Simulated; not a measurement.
Two free-standing sheets computed with a plane-wave code: BAs (honeycomb monolayer, relaxed with r2SCAN, a = 3.366 Å); PtS2 (1T monolayer, relaxed with r2SCAN, a = 3.538 Å). These are one-electron levels of isolated sheets against the vacuum level; interface dipoles and quasiparticle corrections are left out. Simulated, non-magnetic, generated structures, which need not be known phases.

```json
{"level": "PBE", "BAs valence top (eV)": "-4.88", "BAs conduction bottom (eV)": "-4.14", "PtS2 valence top (eV)": "-6.36", "PtS2 conduction bottom (eV)": "-4.53"}
{"level": "r2SCAN", "BAs valence top (eV)": "-5.09", "BAs conduction bottom (eV)": "-4.12", "PtS2 valence top (eV)": "-6.66", "PtS2 conduction bottom (eV)": "-4.61"}
{"level": "HSE06", "BAs valence top (eV)": "-5.19", "BAs conduction bottom (eV)": "-4.03", "PtS2 valence top (eV)": "-7.05", "PtS2 conduction bottom (eV)": "-4.38"}
{"level": "HSE06+SOC", "BAs valence top (eV)": "-5.19", "BAs conduction bottom (eV)": "-4.04", "PtS2 valence top (eV)": "-7.01", "PtS2 conduction bottom (eV)": "-4.34"}
{"level": "PBE0", "BAs valence top (eV)": "-5.49", "BAs conduction bottom (eV)": "-3.75", "PtS2 valence top (eV)": "-7.41", "PtS2 conduction bottom (eV)": "-4.07"}
```

Task: Work out the band offsets of the pair with HSE06+SOC.

Result: Valence offset: -5.19 − (-7.01) = 1.82 eV, with BAs on top. Conduction offset: |-4.04 − (-4.34)| = 0.30 eV, with PtS2 lower.

Task: Which type of alignment is that, and where do carriers collect?

Result: Type II: holes collect in BAs and electrons in PtS2, across an interlayer gap of -4.34 − (-5.19) = 0.85 eV. All levels in the table give this type.

Task: What is the lattice mismatch?

Result: (3.538 − 3.366)/3.366 = +5.1 %, so a stack forms a moiré pattern or strains both layers.

Task: Do the edges of BAs straddle the water redox levels at pH 0, −4.44 and −5.67 eV?

Result: The conduction bottom, -4.04 eV, lies 0.40 eV above H⁺/H₂, and the valence top, -5.19 eV, 0.48 eV above O₂/H₂O: no.

Only the levels marked +SOC include spin-orbit coupling.

Where an edge lies off the special points, it is a point of the mesh or the k point where a search put PBE's edge or least direct gap, reused for the other functionals, whose own edges may lie a little apart; PBE's own value is read along its path and can be a few hundredths of an eV high.

The meshes of the hybrids are coarse, so their gaps aren't converged to the digits shown.

Run times: 9 of the runs behind this (inputs of 2 to 3 atoms) took 4 to 31 s of wall time each (median 15 s), on 2 threads of AMD EPYC 7R13 (Zen 3), where recorded, plus one NVIDIA H100 GPU for 5 of the runs. Among them: PBE band structure (2 runs, 2 to 3 atoms), 4 to 4.8 s each on 2 threads; r2SCAN single point (2 runs, 2 to 3 atoms), 6.4 to 9.5 s each on 2 threads; r2SCAN relaxation (2 atoms), 15 s on one NVIDIA H100 GPU, with 2 threads; PBE0 single point (2 atoms), 19 s on one NVIDIA H100 GPU, with 2 threads; PBE relaxation (2 atoms), 19 s on one NVIDIA H100 GPU, with 2 threads; HSE06 single point (2 atoms), 31 s on one NVIDIA H100 GPU, with 2 threads. The times give a sense of scale, and aren't a controlled comparison. Some hosts were shared, and the program was a development build.
